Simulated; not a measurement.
Method: DFT PBE, scalar-relativistic, plane waves, PAW. All cells share a 420 eV cutoff and Γ-centred k meshes spaced about 0.3 Å⁻¹ or finer (0.25 for metals, 2π included). Collinear spin where magnetic atoms keep a moment.

These are static total energies at zero pressure.

Two relaxed structures of Ta3RhN4:

A. (ferromagnetic moments up to 0.2 μB)

```
Ta Rh N
1.0
     3.53168    0.00000    0.00000
     0.00000    3.53168    0.00000
     0.00000    0.00000    7.96881
Ta Rh N
3 1 4
Direct
  0.00000 0.00000 0.00000
  0.50000 0.50000 0.71303
  0.50000 0.50000 0.28697
  0.00000 0.00000 0.50000
  0.00000 0.50000 0.83915
  0.50000 0.00000 0.83915
  0.00000 0.50000 0.16085
  0.50000 0.00000 0.16085
```

B. (no moments)

```
Ta Rh N
1.0
     4.75100    0.00000    0.00000
     0.00000    4.75100    0.00000
     0.00000    0.00000    4.75100
Ta Rh N
3 1 4
Cartesian
  0.0000 2.3755 2.3755
  2.3755 0.0000 2.3755
  2.3755 2.3755 0.0000
  0.0000 0.0000 0.0000
  1.2663 1.2663 1.2663
  3.4847 3.4847 1.2663
  3.4847 1.2663 3.4847
  1.2663 3.4847 3.4847
```

Problem. Which would you expect to be lower, and how large is the difference?

Solution. B is lower, by 47 meV/atom. A has space group P4/mmm (No. 123), 12.4 Å³/atom and no gap on its mesh; B has Ta and Rh ordered on zinc blende sites, space group P-43m (No. 215), 13.4 Å³/atom and no gap. Counting N atoms around Rh and Ta (those within 1.25 times the shortest such distance or 1.15 times the sum of covalent radii; the shortest distance is added where it is long for a bond; a slash parts the counts of unlike sites), A has Ta 4/8, Rh 8 from 3.2 Å and B has Ta 4, Rh 4. Their magnetic states differ too. The lower one is the more open, so pressure narrows the difference. In A, Ta on a site of symmetry 4/mmm has 8 N at 2.18 Å; Rh has 8 Ta at 3.02 Å and 8 N at 3.23 Å; around N lie 2 Ta at 2.03 Å, 2 Ta at 2.18 Å, 5 N at 2.50–2.56 Å and 2 Rh at 3.23 Å; 1 more site not described. In B, Ta is surrounded by 4 N at 2.02 Å, 4 Rh at 3.36 Å and 8 Ta at 3.36 Å; Rh is surrounded by 4 N at 2.19 Å and 12 Ta at 3.36 Å; N is surrounded by 3 Ta at 2.02 Å and 1 Rh at 2.19 Å. Both come from trial cells of a structure search, whose lowest cell (P4/mmm, 11.2 Å³/atom) lies 40 meV/atom below the lower of the two.

These runs have no spin–orbit coupling, which can matter for Ta. Another magnetic order may lie lower. Trial moments fell under 0.15 μB along the way in P-43m; another start might hold them. Cells relaxed within their symmetry can be saddle points. Some structure types and database cells were kept out of the candidates from the start, so a known form may be missing.

Time and hardware: 4 of the runs behind this (PBE cell relaxation; inputs of 8 atoms) took 35 s to 4.9 min of wall time each, on one thread of Arm Neoverse V1. Launch command: `dft run input.yaml --threads 1 --pin off --max-ram 2560MiB --backend cpu --events-out ev --progress --plain --runs-dir out`. The hosts were shared with other jobs. The program was a development build.
